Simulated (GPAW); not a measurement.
## STM contrast on Zr2C(OH)2 MXene monolayer

Aim: Tersoff-Hamann images of Zr2C(OH)2 MXene monolayer at several biases.

Calculated with GPAW 26.7.0; GPAW, PAW setups; layer in a repeated cell with vacuum, relaxation of atoms and in-plane cell, in the first sound run; inputs show where later runs differ.

## 1. The structure

The cell holds 7 atoms: 2 H, 2 O, 2 Zr and 1 C. Cell: a = 3.289 Å, b = 3.289 Å, c = 24.913 Å, α = 90.0°, β = 90.0°, γ = 120.0°. Vacuum lies along c.

## 2. Relaxation

The atoms are relaxed first, since the surface dipole, and with it the work function, follows the positions of the outer layers.

Contents of run.py:

```python
import json
import numpy as np
from ase import Atoms
from ase.filters import FrechetCellFilter
from ase.optimize import BFGS
from gpaw import GPAW, PW

slab = Atoms(
    ['H', 'O', 'Zr', 'C', 'Zr', 'O', 'H'],
    positions=[
        [-0.00000, 1.89891, 9.00000],
        [-0.00000, 1.89891, 9.98000],
        [1.64450, 0.94945, 11.15872],
        [0.00000, 0.00000, 12.45647],
        [-0.00000, 1.89891, 13.75423],
        [1.64450, 0.94945, 14.93295],
        [1.64450, 0.94945, 15.91295]],
    cell=[[3.289, 0.0, 0.0], [-1.6445, 2.84836, 0.0], [0.0, 0.0, 24.9129]],
    pbc=[True, True, True])

slab.calc = GPAW(mode=PW(600), xc='PBE', kpts={'size': (12, 12, 1), 'gamma': True},
                 occupations={'name': 'fermi-dirac', 'width': 0.05}, nbands='160%',
                 convergence={'density': 1e-05}, maxiter=200,
                 symmetry={'tolerance': 1e-3}, txt='slab.txt')
result = {}
# The in-plane cell is free; stress needs a cell that repeats along all three vectors
path = []
opt = BFGS(FrechetCellFilter(slab, mask=[1, 1, 0, 0, 0, 1]), maxstep=0.2)
opt.attach(lambda: path.append((slab.get_potential_energy(), slab.positions.tolist(), slab.get_forces().tolist())))
result['relaxed'] = bool(opt.run(fmax=0.02, steps=45))
result['path'] = path
result['cell'] = slab.cell.tolist()
print('in-plane lattice', slab.cell.cellpar().round(4)[[0, 1, 5]])
energy = slab.get_potential_energy()
fermi = slab.calc.get_fermi_level()
v = slab.calc.get_electrostatic_potential().mean((0, 1)) - fermi
n = slab.calc.get_pseudo_density().mean((0, 1))
L = slab.cell[2, 2]
z = np.arange(len(v)) * L / len(v)
low, high = slab.positions[:, 2].min(), slab.positions[:, 2].max()
below, above = np.interp([low - 6.8, high + 6.8], z, v)
slopes = [np.interp(x, z, np.gradient(v, z)) for x in (low - 6.8, high + 6.8)]
eps = np.array([[slab.calc.get_eigenvalues(k, s) for k in range(len(slab.calc.get_ibz_k_points()))]
                for s in range(slab.calc.get_number_of_spins())]) - fermi
top, bottom = eps[eps < 0].max(), eps[eps > 0].min()
dipole = slab.get_dipole_moment()[2]
print(f'energy {energy:.4f} eV, Fermi level {fermi:.4f} eV, dipole {dipole:.5f} e A')
print(f'potential 6.8 A off the faces, from the Fermi level: lower {below:.4f} eV, upper {above:.4f} eV')
print(f'slope of the potential there: lower {slopes[0]:.5f}, upper {slopes[1]:.5f} eV/A')
print(f'nearest levels on the mesh: {top:.4f} and {bottom:.4f} eV')
print('magnetic moment', round(slab.get_magnetic_moment(), 3))
result.update(energy=energy, fermi=fermi, dipole=dipole, below=below, above=above, slopes=slopes, edges=[top, bottom],
              z=z.tolist(), v=v.tolist(), n=n.tolist(), positions=slab.positions.tolist(),
              forces=slab.get_forces(apply_constraint=False).tolist(), moments=slab.get_magnetic_moments().tolist())
json.dump(result, open('result.json', 'w'))
```

Command:

```bash
> OMP_NUM_THREADS=1 OPENBLAS_NUM_THREADS=1 python run.py
```

The program printed:

```text
Step          Energy          fmax
BFGS:    0      -50.803239        2.600543
BFGS:    1      -50.998114        1.369820
BFGS:    2      -51.100347        0.410896
BFGS:    3      -51.109708        0.303216
BFGS:    4      -51.145638        0.406109
BFGS:    5      -51.161810        0.266440
BFGS:    6      -51.166809        0.121579
BFGS:    7      -51.166779        0.125938
BFGS:    8      -51.166059        0.119442
BFGS:    9      -51.163554        0.144696
BFGS:   10      -51.158816        0.164458
BFGS:   11      -51.153582        0.104402
BFGS:   12      -51.152174        0.030314
BFGS:   13      -51.152725        0.003785
in-plane lattice [  3.2769   3.2769 120.    ]
energy -51.1413 eV, Fermi level 1.5448 eV, dipole 0.00079 e A
potential 6.8 A off the faces, from the Fermi level: lower 2.0999 eV, upper 2.0974 eV
slope of the potential there: lower -0.00017, upper 0.00138 eV/A
nearest levels on the mesh: -0.0139 and 0.0003 eV
magnetic moment 0.0
```

Wall time 19 min (1 thread of Arm Neoverse V2, shared host); peak memory 0.51 GiB.

This step gave:

```
dipole along the normal                    : 7.86e-4 e·Å
levels nearest the Fermi level on the mesh : -0.01389, 3.33e-4 eV from the Fermi level
```

The electrostatic potential energy of an electron (without an applied field's), less the Fermi level, planar mean by z:

z (Å), electrostatic potential energy of an electron (without an applied field's), less the Fermi level, planar mean (eV) and a bar from the least value:
```
      0.0        2.1 ##############################
      0.5        2.1 ##############################
      1.0        2.1 ##############################
      1.5        2.1 ##############################
      2.0        2.1 ##############################
      2.5        2.1 ##############################
      3.0        2.1 ##############################
      3.5        2.1 ##############################
      4.0        2.1 ##############################
      4.5        2.1 ##############################
      5.0        2.1 ##############################
      5.5        2.0 ##############################
      6.0        2.0 ##############################
      6.5        1.9 ##############################
      7.0        1.8 ##############################
      7.5        1.5 #############################
      8.0        1.1 #############################
      8.5        0.1 ###########################
      9.0       -0.8 ##########################
      9.5       -3.2 #######################
     10.0       -8.6 ################
     10.5       -7.9 #################
     11.0      -20.2 
     11.5      -17.7 ###
     12.0       -7.7 #################
     12.5      -11.0 ############
     13.0       -8.4 ################
     13.5      -19.8 
     14.0      -18.1 ###
     14.5       -6.7 ##################
     15.0       -9.5 ##############
     15.5       -1.8 #########################
     16.0       -1.1 ##########################
     16.5        0.3 ############################
     17.0        1.2 #############################
     17.5        1.6 #############################
     18.0        1.8 ##############################
     18.5        1.9 ##############################
     19.0        2.0 ##############################
     19.5        2.0 ##############################
     20.0        2.1 ##############################
     20.5        2.1 ##############################
     21.0        2.1 ##############################
     21.5        2.1 ##############################
     22.0        2.1 ##############################
     22.5        2.1 ##############################
     23.0        2.1 ##############################
     23.5        2.1 ##############################
     24.0        2.1 ##############################
     24.5        2.1 ##############################
```

The pseudo valence density, planar mean oscillates, so the rows of the table below give means over windows of 1.38 Å about each position, cut where the curve ends. Its maxima inside the range that stand out by 2 % of the span (Å: e/Å³): 9.9: 0.824, 11.2: 1.16, 13.7: 1.16, 15.1: 0.824. Its minima: 10.6: 0.434, 12.8: 0.517, 14.4: 0.434.

Table of pseudo valence density, planar mean by z; means over each step:

```csv
z (Å),"pseudo valence density, planar mean (e/Å³)"
3.45,4.0e-5
4.83,2.3e-4
6.21,0.00106
7.59,0.00687
8.97,0.222
10.35,0.650
11.73,0.742
13.11,0.714
14.49,0.668
15.87,0.258
17.25,0.00832
18.63,0.00114
20.01,2.5e-4
21.39,4.5e-5
```

The relaxation lowered the energy of the cell by 0.347 eV (energies extrapolated to zero smearing; the optimiser's log prints free energies). The largest force left on a free atom is 0.0038 eV/Å.

(Continued in part 2 of 2.)

[Logs are printed without paths, hosts, clocks, repeated set-up lines and the standing remarks that a program may print on its own settings, such as how far it seeks lower states.]

[Hosts, paths, dates, database ids (printed as entryN), source tags and the programs' standing remarks are cut or masked in the printed files.]
